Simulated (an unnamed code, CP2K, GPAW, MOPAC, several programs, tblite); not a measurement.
# Many methods on one cell: AlInAs2 (ordering on zincblende)

AlInAs2, ordered on the zincblende lattice (R3m) with 4 atoms a cell, relaxed with r2SCAN in the unnamed code, was computed with several methods. Space group R3m (No. 160), trigonal; conventional cell a = 4.165 Å, c = 20.425 Å, 25.57 Å³ an atom. Around Al lie 4 As at 2.45–2.52 Å; around In lie 4 As at 2.60–2.64 Å; around As lie 3 Al at 2.52 Å and 1 In at 2.64 Å; around As lie 1 Al at 2.45 Å and 3 In at 2.60 Å. No spin polarisation and no zero-point or thermal motion; the cell was built from a prototype and may be hypothetical.

```
Al In As
1.0
     2.08229    1.20221    6.80839
    -2.08229    1.20221    6.80839
     0.00000   -2.40442    6.80839
Al In As
1 1 2
Direct
  0.00025 0.00025 0.00025
  0.49934 0.49934 0.49934
  0.36988 0.36988 0.36988
  0.88053 0.88053 0.88053
```

Gaps and times are for a single point on this cell; volume and bulk modulus come from each method's own relaxation or energy curve at fixed shape, which is too stiff where a cell has free coordinates or axes. Times are rough, from shared hosts (Arm Neoverse V2), and each method has its own mesh and cell size. A double dagger marks a value from a curve with shape and coordinates held. PM6 (MOPAC): levels, charges or heat of formation failed a check of plausibility, so no values are given. PM6 (MOPAC), PM7 (MOPAC), GFN2-xTB (tblite) treat a cluster of cells at its zone centre, which samples few k points: where these miss a band edge, the gap comes out too large for that reason alone. Gaps from k meshes are read at a limited set of points (mesh, symmetry points, PBE's band edges), so each method's own least gap may be somewhat smaller. xTB and the PM methods were fitted mostly to molecules, and can miss a solid's gap by electronvolts. Minimal bases can be far off for gaps. GLLB-SC's gap includes the derivative discontinuity. d marks a direct gap, i an indirect one (no mark: not told apart), a dash a value that wasn't computed or didn't pass its checks.

```
                              method              kind  gap (eV)  own volume (Å³/atom)  bulk modulus (GPa)  atoms computed  processor time
light PBE (260 eV and a coarse mesh)  light plane-wave    0.52 d                     –                   –               4           2.3 s
              PBE/single zeta (GPAW)       small basis    0.42 d                     –                   –               4               –
                   GFN2-xTB (tblite)     tight binding      1.89                26.88‡                 46‡             108               –
                                 PBE         semilocal    0.55 d                 26.36                 58‡               4            16 s
                      PBE/SZV (CP2K)       small basis    0.80 d                27.55‡                 57‡               4               –
                         PM6 (MOPAC)    semi-empirical         –                     –                   –             108               –
                         PM7 (MOPAC)    semi-empirical      5.31                24.64‡                108‡             108               –
                     PBE/DZVP (CP2K)       small basis    0.55 d                26.66‡                 56‡               4               –
                              r2SCAN         semilocal    1.06 d                 25.57                 67‡               4            44 s
                      GLLB-SC (GPAW)   model potential      1.30                     –                   –               4               –
```

Against r2SCAN (1.06 eV) and with closed or daggered gaps left aside, the nearest gap at the points sampled is that of GLLB-SC (GPAW) (+0.24 eV) and the farthest that of PM7 (MOPAC) (+4.25 eV). r2SCAN is only a yardstick of convenience: semilocal gaps usually lie below measured ones, which GLLB-SC and hybrids aim to mend.

Volumes against r2SCAN's: PBE +3.1 %.

Runs without a result: GFN1-xTB (tblite) (single point).

No spin-orbit coupling is included; it can move band edges with weight on the heavy atoms by tenths of an eV.
